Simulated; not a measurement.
Theory: DFT PBE, scalar-relativistic, plane waves, PAW. Settings: cutoff 420 eV, Γ-centred meshes spaced at most about 0.3 Å⁻¹, and about 0.25 Å⁻¹ or finer for metals (2π included), Gaussian smearing. Spin is collinear in cells that carry moments; the others ran without spin or lost their moments.

All energies are static (0 K, no zero-point motion).

Question: Order these relaxed structures of Al2RuCN2 by energy, lowest first, with the energy over the lowest of them.
1.
(parallel moments up to 0.5 μB)
```
CELL_PARAMETERS angstrom
-1.74983 1.74983 5.52840
1.74983 -1.74983 5.52840
1.74983 1.74983 -5.52840
ATOMIC_POSITIONS crystal
Al 0.75000 0.25000 0.50000
Al 0.25000 0.75000 0.50000
Ru 0.50000 0.50000 0.00000
C 0.00000 0.00000 0.00000
N 0.30417 0.30417 0.00000
N 0.69583 0.69583 0.00000
```

2.
(no moments)
```
CELL_PARAMETERS angstrom
2.80270 0.00000 0.00000
0.00000 2.80270 0.00000
0.00000 0.00000 8.98049
ATOMIC_POSITIONS crystal
Al 0.50000 0.00000 0.61332
Al 0.00000 0.50000 0.38668
Ru 0.50000 0.50000 0.00000
C 0.00000 0.00000 0.00000
N 0.50000 0.00000 0.38094
N 0.00000 0.50000 0.61906
```

Answer: 2 (0 meV/atom), 1 (523 meV/atom). Forms: cell 2 P-4m2; cell 1 I4/mmm. Counting C or N atoms around Al and Ru (for each partner element, those within 1.25 times its shortest distance or 1.15 times the sum of covalent radii, where it is the nearest in units of that sum or under 1.3): cell 2 has Al 5, Ru 4; cell 1 has Al 4, Ru 6. Both come from invented guesses.

No dispersion correction is applied, so the spacing and binding between layers, chains or molecules are poorly described (P-4m2), and this can change margins and order among such cells. The magnetic state reached may not be the lowest. Cells relaxed within their symmetry can be saddle points. Some candidate types were left out of the draw beforehand, so a known form may be missing.
